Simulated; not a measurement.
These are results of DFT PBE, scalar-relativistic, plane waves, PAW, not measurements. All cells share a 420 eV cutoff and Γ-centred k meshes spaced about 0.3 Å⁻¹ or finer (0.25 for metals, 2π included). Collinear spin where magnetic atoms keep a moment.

Structures of Be2RuS4, relaxed with PBE:

A. (ferromagnetic moments up to 0.7 μB)

Space group Cmmm (No. 65). a = 6.662 Å, b = 9.634 Å, c = 3.259 Å, α = 90.00°, β = 90.00°, γ = 90.00°
```
atom  site  symmetry       x       y       z
  Be    4f     ..2/m  0.2500  0.7500  0.5000
  Ru    2a       mmm  0.0000  0.0000  0.0000
   S    4i       m2m  0.5000  0.2542  0.0000
   S    4h       2mm  0.2562  0.0000  0.5000
```

B. (no moments)

Space group R-3m:H (No. 166). a = 6.572 Å, b = 6.572 Å, c = 8.949 Å, α = 90.00°, β = 90.00°, γ = 120.00°
```json
{"atom": "Be", "site": "6c", "symmetry": "3m", "x": "0.3333", "y": "0.6667", "z": "0.4441"}
{"atom": "Ru", "site": "3b", "symmetry": "-3m", "x": "0.3333", "y": "0.6667", "z": "0.1667"}
{"atom": "S", "site": "9e", "symmetry": ".2/m", "x": "0.1667", "y": "0.3333", "z": "0.3333"}
{"atom": "S", "site": "3a", "symmetry": "-3m", "x": "0.0000", "y": "0.0000", "z": "0.0000"}
```

With PBE the energies per atom relative to A are: B +158 meV.

Problem. Does r2SCAN, as single points on these cells at 500 eV, keep the order?

Solution. The order stays A < B.

```tsv
cell	group	coarse PBE screen (meV/atom, to 10)	PBE, fine mesh (meV/atom)	r2SCAN at the PBE cell (meV/atom)	r2SCAN pressure (GPa)	gap PBE (eV)	gap r2SCAN (eV)
A	Cmmm	0	0	0	0.4	0.00	0.00
B	R-3m	160	158	182	-0.9	0.00	0.00
```

Energies count from A, gaps are read on the mesh, and pressure is positive in compression.

Cells relaxed within their symmetry can be saddle points.

Wall-clock times with 7 atoms in the input, where recorded: r2SCAN single point (2 runs), 6.3 to 50 s each; PBE cell relaxation (2 runs), 13 to 85 s each. They ran on one thread of AMD EPYC 9R45 (Zen 5). Launch command: `dft run input.yaml --threads 1 --pin off --max-ram 2560MiB --backend cpu --events-out ev --progress --plain --runs-dir out`. This isn't a like-for-like benchmark. The hosts were shared, so the times are rough. The program was a development build.
